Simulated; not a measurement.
input.yaml

```yaml
crystal:
  lattice:
    - [7.7470570511, 0.0, 0.0]
    - [0.0, 7.7470570511, 0.0]
    - [0.0, 0.0, 7.7470570511]
  atoms:
    - { symbol: Sr, position: [1.0, 1.0, 1.0] }
    - { symbol: Sr, position: [0.5, 0.5, 0.5] }
    - { symbol: Sr, position: [0.25, 0.0, 0.5] }
    - { symbol: Sr, position: [0.75, 0.0, 0.5] }
    - { symbol: Sr, position: [0.5, 0.25, 1.0] }
    - { symbol: Sr, position: [0.5, 0.75, 1.0] }
    - { symbol: Sr, position: [0.0, 0.5, 0.25] }
    - { symbol: Sr, position: [0.0, 0.5, 0.75] }
hamiltonian:
  xc: revpbe
  pseudopotentials:
    kind: paw
    paw:
      Sr: "pseudopotentials/Sr.paw"
basis:
  ecutwfc: 420
  fft_grid_basis: typed
kpoints:
  mp_grid: { grid: [5, 5, 5], shift: [0, 0, 0] }
magnetization:
  spin_polarized: false
scf:
  occupations: { method: fermi_dirac, width: 0.1 }
```

Terminal output

```
Engine: dft, x86_64-unknown-linux-gnu
Pseudopotentials: kind: paw
Pseudopotential: Sr, paw, valence charge 10, recommended cutoff 420 eV (normal) 
Functional definition: revPBE
  parameter kappa = 1.245
  parameter beta = 0.06672455060314922
  exchange = pbe_x(kappa = kappa, mu = beta*pi^2/3)
  correlation = pbe_c(beta = beta)
Crystal: 8 atoms, lattice volume = 464.954 Å³
Basis set: ecut = 420 eV, 9045 PW (Γ)
Bands: 48, of which v1, the nominal top of the filled ones, is band 40 counted from 1 (39 counted from 0)
Symmetry: 48 space group operations
Space group: Pm-3n (ITA 223), of the structure as read, at distance tolerance 7.7e-5 Å
k-points: 10 of 125
Non-local potential: Sr, projectors of the file, l = 0: 3, l = 1: 2, l = 2: 2
PAW form: soft (Blöchl's): semilocal exchange-correlation on the pseudo side does not see the compensation charge
PAW frozen core: Sr, regenerated for the run's functional, and the local potential with it (the file was generated under x = pbe(κ = 0.804, μ = 0.2195149727645171), c = pbe(β = 0.06672455060314922))
PAW one-centre angular grid: Sr, 110 points (default); XC on 64 Gauss nodes
Initial density: superposition of atomic densities (neutral atoms: chi_scale 0, normalization atom), corrected by the library's trained network
Initial wavefunctions: pseudopotential atomic-orbital guess
Functional: x = revpbe(κ = 1.245, μ = 0.2195149727645171), c = pbe(β = 0.06672455060314922)
SCF iter   1: F=—  HF=-28392.456459 eV  |F-HF|=—  |Δ(HF+E_count)|=         —  Δρ=1.43e-3  dr2=1.83e-2  ethr=1.77e-3  ⟨swp⟩=16.4  Hψ=6315  notcnv=0
automatic band count: the SCF goes on with 56 bands, as 48 were too few: the levels above may hold too much charge
SCF iter   2: F=—  HF=-28392.460694 eV  |F-HF|=—  |Δ(HF+E_count)|=   4.23e-3  Δρ=9.80e-4  dr2=9.50e-3  ethr=2.29e-5  ⟨swp⟩=2.6  Hψ=938  notcnv=0
SCF iter   3: F=—  HF=-28392.461669 eV  |F-HF|=—  |Δ(HF+E_count)|=   9.75e-4  Δρ=2.44e-4  dr2=4.44e-4  ethr=1.19e-5  ⟨swp⟩=3.0  Hψ=1048  notcnv=0
SCF iter   4: F=—  HF=-28392.461615 eV  |F-HF|=—  |Δ(HF+E_count)|=   5.38e-5  Δρ=5.27e-5  dr2=3.39e-5  ethr=5.55e-7  ⟨swp⟩=1.2  Hψ=579  notcnv=0
SCF iter   5: F=—  HF=-28392.462093 eV  |F-HF|=—  |Δ(HF+E_count)|=   4.78e-4  Δρ=3.08e-5  dr2=4.78e-6  ethr=4.23e-8  ⟨swp⟩=3.0  Hψ=1050  notcnv=0
SCF iter   6: F=—  HF=-28392.462092 eV  |F-HF|=—  |Δ(HF+E_count)|=   9.59e-7  Δρ=4.61e-6  dr2=1.08e-7  ethr=5.98e-9  ⟨swp⟩=2.6  Hψ=1085  notcnv=0
SCF iter   7: F=-28392.462092 eV  HF=-28392.462092 eV  |F-HF|=1.04e-8  |Δ(HF+E_count)|=   3.07e-8  Δρ=1.69e-6  dr2=2.06e-8  ethr=1.25e-10  ⟨swp⟩=2.4  Hψ=1034  notcnv=0
SCF 1 converged in 7 iterations: F = -28392.462092 eV  dr2 = 2.06e-8
SCF converged after 7 iterations
Free energy (F): -28392.462092 eV
Harris-Foulkes:  -28392.462092 eV  (|F-HF|=1.04e-8)
Internal energy: -28392.162218 eV  (E = F + TS)
E sigma→0 (E₀):  -28392.312155 eV
Entropy (-TS):   -0.299874 eV (-37.484 meV/atom)
Fermi energy:    4.751213 eV
--- Per-component energies (eV) ---
  E_band       = -1123.764119
  E_kinetic    = 1929.980608
  E_local      = -6300.744589  (includes V_loc(G=0)·N_el)
  E_nonlocal   = 1616.283958
  E_hartree    = 1612.521725
  E_xc         = -1372.198415
  E_vxc        = -1272.939644  (∫ρ·V_xc dr)
  E_paw        = -21592.553471  (= ΣΔE_a)
  E_vpaw       = -321.383283  (= ΣTr[D̂ρ^β])
  E_aug_tail   = -0.000009  (compensation charges beyond the density's cutoff)
  E_ewald      = -4285.068138
  E_core_change = -0.383888  (= ΣΔE_core)
  E_smearing   = -0.299874  (= −TS)
  E_closure    = -0.000000  (closes the sum)
  Σ components = -28392.462092   (vs F -28392.462092, Δ=0.00e0)
```

Command:

```sh
dft run input.yaml --threads 4 --pin off --max-ram 8192MiB --backend cpu --events-out ev --progress --plain --runs-dir out
```

On 4 threads of Intel(R) Xeon(R) Platinum 8259CL CPU @ 2.50GHz (Skylake/Cascade Lake) (shared host) this took about 3.9 s of wall time and 14 s of CPU time, with 0.93 GiB at the peak.
